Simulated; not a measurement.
Computed with DFT PBE, scalar-relativistic, plane waves, PAW. All cells share a 420 eV cutoff and Γ-centred k meshes spaced at most about 0.3 Å⁻¹ (about 0.25 or finer for metals, 2π included). No spin polarisation.

Temperature and zero-point effects are left out.

Task: Which of these relaxed structures of HfHF3 is the lowest in energy?
1.

Space group Pm-3m (No. 221). a = 4.099 Å, b = 4.099 Å, c = 4.099 Å, α = 90.00°, β = 90.00°, γ = 90.00°
```json
{"atom": "Hf", "site": "1b", "symmetry": "m-3m", "x": "0.5000", "y": "0.5000", "z": "0.5000"}
{"atom": "H", "site": "1a", "symmetry": "m-3m", "x": "0.0000", "y": "0.0000", "z": "0.0000"}
{"atom": "F", "site": "3c", "symmetry": "4/mm.m", "x": "0.0000", "y": "0.5000", "z": "0.5000"}
```

2.

Space group P4mm (No. 99). a = 4.297 Å, b = 4.297 Å, c = 3.164 Å, α = 90.00°, β = 90.00°, γ = 90.00°
| atom | site | symmetry | x | y | z |
| --- | --- | --- | --- | --- | --- |
| Hf | 1b | 4mm | 0.5000 | 0.5000 | 0.8295 |
| H | 1a | 4mm | 0.0000 | 0.0000 | 0.0672 |
| F | 1a | 4mm | 0.0000 | 0.0000 | 0.3638 |
| F | 2c | 2mm. | 0.5000 | 0.0000 | 0.8418 |

Result: 1. The other, cell 2, lies 210 meV/atom higher. Forms: cell 1 cubic perovskite type, Pm-3m; cell 2 P4mm. Counting F or H atoms around Hf (for each partner element, those within 1.25 times its shortest distance or 1.15 times the sum of covalent radii, where it is the nearest in units of that sum or under 1.3): cell 1 has Hf 6; cell 2 has Hf 4. Both come from invented guesses.

These runs have no spin–orbit coupling, which can matter for Hf. H stands nearly free of neighbours here, and without spin polarisation the energy of such atoms comes out too high. With hydrogen, zero-point motion can shift such differences by 10 meV/atom or more. Cells relaxed within their symmetry can be saddle points. Some types were kept out of the candidates beforehand, so the set may lack a known form.
